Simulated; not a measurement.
**B6As: from a guess to a relaxed structure**

Aim: relax a trial structure of B6As and see where it ends.

Method: DFT PBE, scalar-relativistic, plane waves, PAW.

### 1 The starting structure

The structure is hexagonal, space group P6/mmm (No. 191). The conventional cell has a = 4.890 Å, b = 4.890 Å, c = 3.519 Å, α = 90.00°, β = 90.00°, γ = 120.00°. Around B (site symmetry m2m) lie 1 B at 1.15 Å. Around As (site symmetry 6/mmm) lie 6 B at 1.87 Å.

Structure file:

```
CELL_PARAMETERS angstrom
4.88956 0.00000 0.00000
-2.44478 4.23448 0.00000
0.00000 0.00000 3.51858
ATOMIC_POSITIONS crystal
B 0.38291 0.00000 0.00000
B 0.00000 0.38291 0.00000
B 0.61709 0.61709 0.00000
B 0.61709 0.00000 0.00000
B 0.00000 0.61709 0.00000
B 0.38291 0.38291 0.00000
As 0.00000 0.00000 0.00000
```

Recipe of the guess: random cell by space group and Wyckoff sites (P6/mmm, No. 191). The dimensions are guesses.

### 2 The guess as it stands, on a coarse mesh

input.yaml

```yaml
crystal:
  lattice:
    - [4.8895592, 0.0, 0.0]
    - [-2.4447796, 4.23448248, 0.0]
    - [0.0, 0.0, 3.51857926]
  atoms:
    - { symbol: B, position: [0.38291377, 0.0, 0.0] }
    - { symbol: B, position: [0.0, 0.38291377, 0.0] }
    - { symbol: B, position: [0.61708623, 0.61708623, 0.0] }
    - { symbol: B, position: [0.61708623, 0.0, 0.0] }
    - { symbol: B, position: [0.0, 0.61708623, 0.0] }
    - { symbol: B, position: [0.38291377, 0.38291377, 0.0] }
    - { symbol: As, position: [0.0, 0.0, 0.0] }
basis:
  ecutwfc: 420
kpoints:
  mp_grid: { grid: [6, 6, 6] }
hamiltonian:
  xc: pbe
scf:
  occupations: { method: gaussian, width: 0.1 }
  lower_state_search: "off"
output:
  forces: true
  stress: true
  eigenvalues: true
```

Launch:

```console
$ dft run input.yaml --threads 1 --pin off --max-ram 2048MiB --backend cpu --events-out ev --progress --plain --runs-dir out
```

Further runs follow: rough relaxation on the coarse mesh; relaxation on the finer mesh.

Q: Predict the outcome of this session. Wanted: conventional cell; volume; energy over the elements; gap on the mesh.

As calculated:

| quantity | value |
| --- | --- |
| symmetry at the end (tolerance 0.05 Å) | space group P6/mmm (No. 191) |
| conventional cell | a = 5.458 Å, b = 5.458 Å, c = 3.718 Å, α = 90.00°, β = 90.00°, γ = 120.00° |
| volume | 13.70 Å³/atom |
| energy over the elements | +1.27 eV/atom |
| gap on the mesh | none (metal) |

What this shows: The space group P6/mmm (No. 191) is kept, and the volume per atom grows by 31.6 % from the first guess. With a positive formation energy it can't be a ground state. No finished test with a distortion of lower symmetry is shown, so the end may be a saddle point. Where forces pass 15 eV/Å atoms stand far too close, the PAW spheres overlap strongly and those numbers are rough.

Wall times with 7 atoms in the input, where recorded: PBE single point, 3.1 s; PBE cell relaxation (2 runs), 35 to 40 s each. They ran on one thread of Arm Neoverse V1. Each time covers all that its run computed. The hosts were shared, so the times are rough. The program was a development build.
